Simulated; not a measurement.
A trial cell of CrF3, before relaxation:

```
CELL_PARAMETERS angstrom
5.38326 0.00000 0.00000
-2.69163 4.66204 0.00000
0.00000 0.00000 5.24097
ATOMIC_POSITIONS crystal
Cr 0.33333 0.66667 0.75000
Cr 0.66667 0.33333 0.25000
F 0.00000 0.50000 0.50000
F 0.50000 0.50000 0.50000
F 0.50000 0.00000 0.50000
F 0.00000 0.50000 0.00000
F 0.50000 0.50000 0.00000
F 0.50000 0.00000 0.00000
```

The calculation used an electronic-structure code, DFT PBE, scalar-relativistic, plane waves, PAW. Cutoff 420 eV, Gaussian smearing, Γ-centred meshes. Cell and atoms relax first on a coarse mesh and then on a finer one. In between, the cell is made exact in the group found at 0.06 Å. In metals the finer mesh still leaves noise of several meV/atom or more. The steps can't lower the symmetry of their start. Collinear spin, starting moments Cr 3.0 (×2) μB.

A guess keeps its type if space group and coordination stay and the shape of the cell changes little (axis ratios within about 15 %, angles within 6°); the volume may change.

Question: Will the relaxed cell still be of the starting type?

Answer: It keeps its type. The symmetry stays P6_3/mmc (No. 194). The volume per atom shrinks by 11.6 %, from 16.4 to 14.5 Å³. The shortest distance goes from 2.03 Å (Cr–F) to 1.95 Å (Cr–F). The ratio c/a of the conventional cell changes by a factor of 1.00. Counting neighbours within 15 % of an atom's shortest distance, the start has Cr 6, F 2 and the end Cr 6, F 2.

The last run used collinear spin, a 12×12×8 mesh (in the run's order of axes) for its 8-atom cell and Gaussian smearing of 0.10 eV. In such compounds of Cr a zero gap at this level may well be an artefact, since no Hubbard U is applied. Another magnetic order may lie lower. A structure relaxed within its symmetry needn't be a true minimum.

Wall times with 8 atoms in the input, where recorded: PBE single point, 24 s; PBE cell relaxation (2 runs), 1.7 to 2.4 min each. They ran on one thread of Arm Neoverse V1. Launch command: `dft run input.yaml --threads 1 --pin off --max-ram 2560MiB --backend cpu --events-out ev --progress --plain --runs-dir out`. The times give a sense of scale, and aren't a controlled comparison. The hosts were shared with other jobs. The program was a development build.
